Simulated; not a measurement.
Theory: DFT PBE, scalar-relativistic, plane waves, PAW. Settings: cutoff 420 eV, Γ-centred meshes spaced at most about 0.3 Å⁻¹, and about 0.25 Å⁻¹ or finer for metals (2π included), Gaussian smearing. No spin polarisation.

All energies are static (0 K, no zero-point motion).

Compare these two cells of Ga3Te2O, each relaxed at this level.

A.

```
Ga Te O
1.0
     4.72847    0.00000    0.00000
     0.00000    5.70457    0.00000
     0.00000    0.00000    5.72702
Ga Te O
3 2 1
Direct
  0.74903 0.00000 0.50000
  0.25097 0.00000 0.50000
  0.00000 0.50000 0.00000
  0.00000 0.00000 0.00000
  0.00000 0.50000 0.50000
  0.50000 0.00000 0.00000
```

B.

```
Ga Te O
1.0
     3.23072    0.00000    0.00000
     0.00000    3.23072    0.00000
     0.00000    0.00000   11.20077
Ga Te O
3 2 1
Cartesian
  0.0000 0.0000 7.4607
  0.0000 0.0000 3.7400
  1.6154 1.6154 5.6004
  1.6154 1.6154 9.6379
  1.6154 1.6154 1.5629
  0.0000 0.0000 0.0000
```

Question: Which is lower in energy, and by how much?

Answer: A is lower, by 146 meV/atom. A has space group Pmmm (No. 47), 25.7 Å³/atom and no gap on its mesh; B has space group P4/mmm (No. 123), 19.5 Å³/atom and no gap. The shortest distance is 2.36 Å (Ga–Ga) in A and 2.77 Å (Te–O) in B. The lower one is the more open, so pressure narrows the difference. Even the lower one lies +0.05 eV/atom against the reference forms of the elements (uncorrected), a margin that errors in the energy of the gaseous reference can exceed. In A, around Ga on a site of symmetry 2mm lie 2 Ga at 2.36–2.37 Å, 4 Te at 3.09–3.10 Å and 2 O at 3.10 Å; around Te on its first site lie 2 O at 2.36 Å, 2 Ga at 2.85 Å and 4 Ga at 3.10 Å; O is surrounded by 2 Te at 2.36 Å and 4 Ga at 3.10 Å; 2 more sites not described. In B, Ga on a site of symmetry 4mm has 4 Ga at 2.95 Å, 4 Te at 3.16 Å, 4 Ga at 3.23 Å, 1 Ga at 3.72 Å and 1 O at 3.74 Å; Te is surrounded by 4 O at 2.77 Å, 5 Te at 3.13–3.23 Å and 4 Ga at 3.16 Å; around O lie 8 Te at 2.77 Å, 4 O at 3.23 Å and 2 Ga at 3.74 Å; 1 more site not described. Both come from invented guesses. The lowest form computed isn't among them: it has space group R-3m (No. 166), 21.7 Å³/atom and lies 110 meV/atom below the best shown.

These runs have no spin–orbit coupling, which can matter for Te. In Pmmm, P4/mmm an odd number of electrons in the primitive cell allows no gap without spin; a larger cell or a magnetic state could open one. Cells relaxed within their symmetry can be saddle points. Some types were kept out of the candidates beforehand, so the set may lack a known form.
